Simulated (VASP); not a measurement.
PtS:

```
Pt S
1.0
     0.00000    2.89541    2.89541
     2.89541    0.00000    2.89541
     2.89541    2.89541    0.00000
Pt S
1 1
Direct
  0.00000 0.00000 0.00000
  0.25000 0.25000 0.25000
```

The cell comes from a database or a generator and needn't be the stable form of this composition.

Base run:

- Program: VASP 6.6.1
- Functional: r2SCAN
- Potentials or basis: VASP PAW PBE potentials, release 64 (Pt, S)
- Cutoff: 520 eV
- k mesh: 6 × 6 × 6
- Occupations: gaussian, width 0.05 eV
- Spin: collinear spin, ferromagnetic start
- Starting moments: [0.5, 0.0] μB

Its results: pressure -16.3 GPa.

Problem. The run is repeated on the same cell with these changes: fixed moment from none to 3 μB. What comes out?

Solution. Pressure -3.9 GPa; site moments Pt +1.64; S +0.74 μB.

Caveats: so large a pressure means that the cell lies far from this level's equilibrium, or that cutoff or potentials fall short (some runs); the potentials were made for another functional, which shifts forces and pressure (some runs); the moment is held away from its start (some runs); the PAW data sets were made with another functional, which shifts forces and pressure a little (some runs); the total moment is fixed, so each spin has its own Fermi level (some runs).

Two timed runs behind this (r2SCAN single point; inputs of 2 atoms) took 70 s of wall time each, on one MPI rank of Intel Xeon Platinum 8559C (Emerald Rapids). Launch command: `mpirun -np 1 vasp_std > vasp.out`. The hosts were shared, so the times are rough.
